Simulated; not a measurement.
Theory: DFT PBE, scalar-relativistic, plane waves, PAW. All cells share a 420 eV cutoff and Γ-centred k meshes spaced at most about 0.3 Å⁻¹ (about 0.25 or finer for metals, 2π included). No spin polarisation.

All energies are static (0 K, no zero-point motion).

Question: Order these relaxed structures of AlIn2As2P by energy, lowest first, with the energy over the lowest of them.
A.

Space group P6/mmm (No. 191). a = 5.126 Å, b = 5.126 Å, c = 5.539 Å, α = 90.00°, β = 90.00°, γ = 120.00°
```csv
atom,site,symmetry,x,y,z
Al,1b,6/mmm,0.0000,0.0000,0.5000
In,2c,-6m2,0.6667,0.3333,0.0000
P,1a,6/mmm,0.0000,0.0000,0.0000
As,2d,-6m2,0.6667,0.3333,0.5000
```

B.

Space group P4/mmm (No. 123). a = 5.073 Å, b = 5.073 Å, c = 5.741 Å, α = 90.00°, β = 90.00°, γ = 90.00°
```csv
atom,site,symmetry,x,y,z
Al,1b,4/mmm,0.0000,0.0000,0.5000
In,2h,4mm,0.5000,0.5000,0.2591
P,1a,4/mmm,0.0000,0.0000,0.0000
As,2f,mmm.,0.0000,0.5000,0.0000
```

C.

Space group I4/mmm (No. 139). a = 5.441 Å, b = 5.441 Å, c = 10.873 Å, α = 90.00°, β = 90.00°, γ = 90.00°
```json
{"atom": "Al", "site": "2a", "symmetry": "4/mmm", "x": "0.0000", "y": "0.0000", "z": "0.0000"}
{"atom": "In", "site": "4c", "symmetry": "mmm.", "x": "0.0000", "y": "0.5000", "z": "0.0000"}
{"atom": "P", "site": "2b", "symmetry": "4/mmm", "x": "0.5000", "y": "0.5000", "z": "0.0000"}
{"atom": "As", "site": "4d", "symmetry": "-4m2", "x": "0.0000", "y": "0.5000", "z": "0.2500"}
```

Answer: A (0 meV/atom), B (199 meV/atom), C (641 meV/atom). Counting As or P atoms around Al and In (for each partner element, those within 1.25 times its shortest distance or 1.15 times the sum of covalent radii, where it is the nearest in units of that sum or under 1.3; the shortest distance is added where it is long for a bond): A has Al 8 from 2.8 Å, In 5; B has Al 2 from 2.9 Å, In 4; C has Al 8 from 3.8 Å, In 4. All come from invented guesses. Even the lowest of the cells shown lies +0.11 eV/atom against the elements.

Cells relaxed within their symmetry can be saddle points. Some candidate types were left out of the draw beforehand, so a known form may be missing.
